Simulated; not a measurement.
Crystal: NaCrO2.

```xyz
4
Lattice="1.4991 0.8655 5.4422 -1.4991 0.8655 5.4422 0.0000 -1.7310 5.4422" Properties=species:S:1:pos:R:3 pbc="T T T"
Na    0.0000    0.0000    8.1632
Cr    0.0000    0.0000    0.0000
O     0.0000    0.0000    4.3543
O     0.0000    0.0000   11.9722
```

The cell was built by a generator and isn't the measured one.

```yaml
Program: an electronic-structure code
Task: relaxation of cell and atoms
Functional: PBE
Dispersion: D3(BJ)
Potentials_or_basis: built-in PAW
Cutoff: "420 eV (not typed: the program's choice for these potentials)"
k_mesh: 7 × 7 × 7
Occupations: fermi-dirac, width 0.05 eV
Spin: collinear spin, ferromagnetic start
Starting_moments: "[0.0, 3.0, 0.0, 0.0] μB"
```

At the start: volume 10.59 Å³/atom.

**Question.** Where does the relaxation end?

**Answer.** It ends after 7 steps and the volume is 10.22 Å³/atom (-3.5 %); space group R-3m (No. 166, to 0.05 Å); moment 3.00 μB per cell.

The path:
```tsv
step	energy change (eV)	largest force (eV/Å)	volume (Å³)
1	0.0000	0.5360	42.36
2	-0.0448	0.1001	41.62
3	-0.0536	0.0297	40.97
4	-0.0539	0.0033	40.93
5	-0.0498	0.0044	40.93
6	-0.0501	0.0002	40.86
7	-0.0499	0.0002	40.86
```

Final structure:
```yaml
crystal:
  lattice:
    - [1.49802, 0.86488, 5.25685]
    - [-1.49802, 0.86488, 5.25685]
    - [0.00000, -1.72976, 5.25685]
  atoms:
    - { symbol: Na, position: [0.50000, 0.50000, 0.50000] }
    - { symbol: Cr, position: [0.00000, 0.00000, 0.00000] }
    - { symbol: O, position: [0.26746, 0.26746, 0.26746] }
    - { symbol: O, position: [0.73254, 0.73254, 0.73254] }
```

Caveat: the plane-wave basis is chosen anew once the cell has moved, so the energies of steps on either side of that aren't comparable; the pressure holds a Pulay correction of +0.6 GPa for the finite cutoff; a cell with one magnetic atom can't hold antiferromagnetic order, which such compounds often take.

Timing: the PBE+D3(BJ) cell relaxation behind this (4 atoms in its input) took 17 s of wall time on 2 threads of Arm Neoverse V2, with a peak memory of 0.38 GiB. Launch command: `dft run input.yaml --threads 2 --pin off --max-ram 5632MiB --backend cpu --events-out ev --progress --plain --runs-dir out`. The host was shared, and the program was a development build.
